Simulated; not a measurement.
# Relaxing YN (CsCl-type structure)

Level of theory: DFT, r²SCAN, scalar-relativistic, no spin polarisation; plane waves to 500 eV with PAW datasets, 12×12×12 k-mesh, Gaussian smearing of 0.05 eV; PAW files: the program's generated set soft_2.

The start was a prototype's sites filled with these elements. The Crystallography Open Database lists the compound in space group Fm-3m (rock salt), so this is a trial structure.

The start:

```
CELL_PARAMETERS angstrom
2.92862 0.00000 0.00000
0.00000 2.92862 0.00000
0.00000 0.00000 2.92862
ATOMIC_POSITIONS crystal
Y 0.00000 0.00000 0.00000
N 0.50000 0.50000 0.50000
```

The first steps of the search for zero pressure:

| run | level | k-mesh | kind | V (Å³/atom) | P (GPa) | gap on the mesh (eV) |
| --- | --- | --- | --- | --- | --- | --- |
| 1 | PBE, 420 eV | 6×6×6 | fixed cell | 12.56 | 11.5 | metal |
| 2 | PBE, 420 eV | 6×6×6 | fixed cell | 13.52 | -1.0 | metal |

Task: At which volume does r²SCAN reach zero pressure?

Result: About 13.2 Å³/atom, about 5 % over the start.

The steps that followed:

| run | level | k-mesh | kind | V (Å³/atom) | P (GPa) | E − E(final) (meV/atom) | gap on the mesh (eV) |
| --- | --- | --- | --- | --- | --- | --- | --- |
| 3 | PBE, 420 eV | 6×6×6 | fixed cell | 13.43 | 0.0 | – | metal |
| 4 | r²SCAN | 12×12×12 | fixed cell | 13.43 | -2.1 | 1.2 | metal |
| 5 | r²SCAN | 12×12×12 | fixed cell | 13.24 | 0.1 | 0.0 | metal |

The final structure (symmetry read at 0.01 Å). Symmetry: Pm-3m, No. 221, cubic system. Conventional cell: a = 2.981 Å, b = 2.981 Å, c = 2.981 Å, α = 90.00°, β = 90.00°, γ = 90.00°. Y (site symmetry m-3m) is surrounded by 8 N at 2.58 Å. N (site symmetry m-3m) is surrounded by 8 Y at 2.58 Å. (Neighbours are counted to 15 % beyond the shortest distance.)

```tsv
atom	site	symmetry	x	y	z
Y	1a	m-3m	0.0000	0.0000	0.0000
N	1b	m-3m	0.5000	0.5000	0.5000
```

At the final geometry the gap, band path included, is zero (metallic). The equation of state gives B0 = 162 GPa and B0′ = 4.2. Against the elements' standard states, run alike and uncorrected, the formation energy is -1.02 eV/atom. 

**What lies behind the numbers.**

Formal charges Y³⁺, N³⁻ balance and leave closed shells on every ion, yet the run finds no gap: the anions' valence bands overlap the cations' empty bands by 0.5 eV on the mesh. Semilocal functionals make gaps too small, by up to about 1 eV in such compounds, so the real crystal may have a narrow gap or be a semimetal.

Bader charges against formal ones: Y +1.89 (+3), N −1.89 (−3). The cations give up 63 % of the formal charge; Bader charges stay under formal ones because the anions' density reaches into the cations' basins, the more so the higher the formal charge and the softer the anion.

A displaced or strained copy of the relaxed cell lay 17.5 meV/atom lower, so the structure isn't a true minimum at this level.

Wall time of the runs with 2 atoms in the input, where recorded: PBE single point (3 runs), 0.51 to 1 s each; r2SCAN single point (11 runs), 3.7 to 33 s each. They ran on 2 threads of Arm Neoverse V1. Launch command: `dft run input.yaml --threads 2 --pin off --max-ram 2662MiB --backend cpu --events-out ev --progress --plain --runs-dir out`. Each time covers all that its run computed. The hosts were shared, and the program was a development build.
